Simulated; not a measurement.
All numbers below come from DFT PBE, scalar-relativistic, plane waves, PAW. All cells share a 420 eV cutoff and Γ-centred k meshes spaced at most about 0.3 Å⁻¹ (2π included). No spin polarisation.

All energies are static (0 K, no zero-point motion).

Compare these two cells of Al3GaSb4, each relaxed at this level.

A.

```cif
data_structure
_symmetry_space_group_name_H-M 'P-43m'
_symmetry_Int_Tables_number 215
_cell_length_a 6.2227
_cell_length_b 6.2227
_cell_length_c 6.2227
_cell_angle_alpha 90.000
_cell_angle_beta 90.000
_cell_angle_gamma 90.000
_cell_volume 240.96
loop_
_atom_site_label
_atom_site_type_symbol
_atom_site_symmetry_multiplicity
_atom_site_Wyckoff_symbol
_atom_site_fract_x
_atom_site_fract_y
_atom_site_fract_z
_atom_site_occupancy
Al1 Al 3 c 0.50000 0.50000 0.00000 1
Ga1 Ga 1 a 0.00000 0.00000 0.00000 1
Sb1 Sb 4 e 0.74991 0.74991 0.25009 1
```

B.

```cif
data_structure
_symmetry_space_group_name_H-M 'P-4m2'
_symmetry_Int_Tables_number 115
_cell_length_a 4.4054
_cell_length_b 4.4054
_cell_length_c 12.4130
_cell_angle_alpha 90.000
_cell_angle_beta 90.000
_cell_angle_gamma 90.000
_cell_volume 240.91
loop_
_atom_site_label
_atom_site_type_symbol
_atom_site_symmetry_multiplicity
_atom_site_Wyckoff_symbol
_atom_site_fract_x
_atom_site_fract_y
_atom_site_fract_z
_atom_site_occupancy
Al1 Al 2 e 0.00000 0.00000 0.75051 1
Al2 Al 1 c 0.50000 0.50000 0.50000 1
Ga1 Ga 1 b 0.50000 0.50000 0.00000 1
Sb1 Sb 2 g 0.50000 0.00000 0.62526 1
Sb2 Sb 2 g 0.50000 0.00000 0.12472 1
```

Question: Which placement of the atoms is lower in energy, and by how much?

Answer: They are level within the accuracy (2 meV/atom apart, with A the lower in these runs). The two share one framework of sites and differ in which element sits where. A has Al and Ga ordered on zinc blende sites, space group P-43m (No. 215), 30.1 Å³/atom and a gap of 0.41 eV on its mesh; B has Al and Ga ordered on zinc blende sites, space group P-4m2 (No. 115), 30.1 Å³/atom and a gap of 0.74 eV. Counting Sb atoms around Al and Ga (those within 1.25 times the shortest such distance or 1.15 times the sum of covalent radii, 1.27 where that leaves under three), A and B both have Al 4, Ga 4. In A, around Al lie 4 Sb at 2.69 Å; around Ga lie 4 Sb at 2.70 Å; around Sb lie 3 Al at 2.69 Å and 1 Ga at 2.70 Å. In B, Al on a site of symmetry 2mm has 4 Sb at 2.69–2.70 Å; Ga has 4 Sb at 2.69 Å; around Sb on its first site lie 4 Al at 2.70 Å; 2 more sites not described. Both come from invented guesses. Shaken at random and relaxed again, A came back. Shaken at random and relaxed again, B came back. Checks on A: no imaginary mode at Γ (other wave vectors untested). Checks on B: phonons real on a 2×2×1 q mesh, imaginary between its points (to 12i cm⁻¹, which can come from the interpolation).

Spin–orbit coupling, which can matter for Sb, is left out. Kohn–Sham gaps at this level usually fall short of measured ones. The missing spin–orbit coupling can work the other way here.
